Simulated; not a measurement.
Input, command and steps of a relaxation.

```yaml
crystal:
  lattice:
    - [4.9821049577, 0.0, 0.0]
    - [-2.4910524788, 4.3146294577, 0.0]
    - [0.0, 0.0, 8.0824274568]
  atoms:
    - { symbol: Sr, position: [0.0, 0.0, 0.159] }
    - { symbol: Sr, position: [0.0, 0.0, 0.659] }
    - { symbol: Sn, position: [0.3333333333, 0.6666666667, 0.0] }
    - { symbol: Sn, position: [0.6666666667, 0.3333333333, 0.5] }
    - { symbol: P, position: [0.3333333333, 0.6666666667, 0.391] }
    - { symbol: P, position: [0.6666666667, 0.3333333333, 0.891] }
basis:
  ecutwfc: 420
kpoints:
  mp_grid: { grid: [6, 6, 2] }
hamiltonian:
  xc: pbe
scf:
  occupations: { method: gaussian, width: 0.1 }
  lower_state_search: "off"
output:
  forces: true
  stress: true
  eigenvalues: true
relax:
  adjacent_minimum: "off"
  f_tol: 0.04
  max_steps: 70
  cell: { stress_tol: 0.4 }
```

```bash
dft run input.yaml --threads 1 --pin off --max-ram 2560MiB --backend cpu --events-out ev --progress --plain --runs-dir out
```

These are results of an electronic-structure code, DFT PBE, scalar-relativistic, plane waves, PAW, not measurements.

Of 7 frames 7 are shown, positions in Å and forces in eV/Å; the SCF threshold varies from step to step. Steps run on the plane waves of an earlier cell, with a Pulay correction in the pressure. The basis is chosen afresh for the last frame, the zero of the energies, and at times for earlier ones too; energy and pressure can step there, also at an unchanged geometry. Where two frames share a geometry here, they differ by under 2 meV/atom and 0.3 GPa.

```xyz
6
Lattice="4.9821 0.0000 0.0000 -2.4911 4.3146 0.0000 0.0000 0.0000 8.0824" Properties=species:S:1:pos:R:3:forces:R:3 pbc="T T T" step=1 free_energy_over_end_meV_per_atom=273.80 pressure_GPa=-0.04
Sr    0.0000    0.0000    1.2851    0.0000    0.0000    0.9671
Sr    0.0000    0.0000    5.3263    0.0000    0.0000    0.9671
Sn    0.0000    2.8764    0.0000    0.0000    0.0000   -1.5788
Sn    2.4911    1.4382    4.0412    0.0000    0.0000   -1.5788
P     0.0000    2.8764    3.1602    0.0000    0.0000    0.6118
P     2.4911    1.4382    7.2014    0.0000    0.0000    0.6118
6
Lattice="4.9863 0.0000 0.0000 -2.4932 4.3183 0.0000 0.0000 0.0000 8.0019" Properties=species:S:1:pos:R:3:forces:R:3 pbc="T T T" step=2 free_energy_over_end_meV_per_atom=149.84 pressure_GPa=-0.98
Sr    0.0000    0.0000    1.3984    0.0000    0.0000    0.5048
Sr    0.0000    0.0000    5.3993    0.0000    0.0000    0.5048
Sn    0.0000    2.8789   -0.1930    0.0000    0.0000   -0.9079
Sn    2.4932    1.4394    3.8079    0.0000    0.0000   -0.9079
P     0.0000    2.8789    3.1957    0.0000    0.0000    0.4030
P     2.4932    1.4394    7.1966    0.0000    0.0000    0.4030
6
Lattice="4.8591 0.0000 0.0000 -2.4296 4.2081 0.0000 0.0000 0.0000 8.1292" Properties=species:S:1:pos:R:3:forces:R:3 pbc="T T T" step=3 free_energy_over_end_meV_per_atom=74.34 pressure_GPa=0.42
Sr    0.0000    0.0000    1.5299    0.0000    0.0000   -0.0290
Sr    0.0000    0.0000    5.5945    0.0000    0.0000   -0.0290
Sn    0.0000    2.8054   -0.3949    0.0000    0.0000   -0.2481
Sn    2.4296    1.4027    3.6697    0.0000    0.0000   -0.2481
P     0.0000    2.8054    3.3360    0.0000    0.0000    0.2771
P     2.4296    1.4027    7.4006    0.0000    0.0000    0.2771
6
Lattice="4.7434 0.0000 0.0000 -2.3717 4.1079 0.0000 0.0000 0.0000 8.5235" Properties=species:S:1:pos:R:3:forces:R:3 pbc="T T T" step=4 free_energy_over_end_meV_per_atom=18.81 pressure_GPa=1.35
Sr    0.0000    0.0000    1.6305    0.0000    0.0000   -0.2272
Sr    0.0000    0.0000    5.8922    0.0000    0.0000   -0.2272
Sn    0.0000    2.7386   -0.5322    0.0000    0.0000   -0.0026
Sn    2.3717    1.3693    3.7296    0.0000    0.0000   -0.0026
P     0.0000    2.7386    3.5896    0.0000    0.0000    0.2298
P     2.3717    1.3693    7.8513    0.0000    0.0000    0.2298
6
Lattice="4.7258 0.0000 0.0000 -2.3629 4.0926 0.0000 0.0000 0.0000 8.9276" Properties=species:S:1:pos:R:3:forces:R:3 pbc="T T T" step=5 free_energy_over_end_meV_per_atom=0.74 pressure_GPa=0.25
Sr    0.0000    0.0000    1.6531    0.0000    0.0000   -0.0610
Sr    0.0000    0.0000    6.1169    0.0000    0.0000   -0.0610
Sn    0.0000    2.7284   -0.5968    0.0000    0.0000    0.0362
Sn    2.3629    1.3642    3.8670    0.0000    0.0000    0.0362
P     0.0000    2.7284    3.8539    0.0000    0.0000    0.0249
P     2.3629    1.3642    8.3177    0.0000    0.0000    0.0249
6
Lattice="4.7406 0.0000 0.0000 -2.3703 4.1055 0.0000 0.0000 0.0000 8.9253" Properties=species:S:1:pos:R:3:forces:R:3 pbc="T T T" step=6 free_energy_over_end_meV_per_atom=0.37 pressure_GPa=-0.07
Sr    0.0000    0.0000    1.6368    0.0000    0.0000   -0.0015
Sr    0.0000    0.0000    6.0994    0.0000    0.0000   -0.0015
Sn    0.0000    2.7370   -0.5949    0.0000    0.0000    0.0004
Sn    2.3703    1.3685    3.8678    0.0000    0.0000    0.0004
P     0.0000    2.7370    3.8670    0.0000    0.0000    0.0010
P     2.3703    1.3685    8.3296    0.0000    0.0000    0.0010
6
Lattice="4.7406 0.0000 0.0000 -2.3703 4.1055 0.0000 0.0000 0.0000 8.9253" Properties=species:S:1:pos:R:3:forces:R:3 pbc="T T T" step=7 free_energy_over_end_meV_per_atom=0.00 pressure_GPa=-0.04
Sr    0.0000    0.0000    1.6368    0.0000    0.0000   -0.0015
Sr    0.0000    0.0000    6.0994    0.0000    0.0000   -0.0015
Sn    0.0000    2.7370   -0.5949    0.0000    0.0000    0.0004
Sn    2.3703    1.3685    3.8678    0.0000    0.0000    0.0004
P     0.0000    2.7370    3.8670    0.0000    0.0000    0.0011
P     2.3703    1.3685    8.3296    0.0000    0.0000    0.0011
```

The start puts this composition into another compound's structure type, which needn't suit it. At the end the space group is P6_3/mmc (tolerance 0.05 Å).

It took 64 s on 1 thread of Arm Neoverse V1, on a shared host, peak memory 0.41 GiB.

The k mesh is coarse.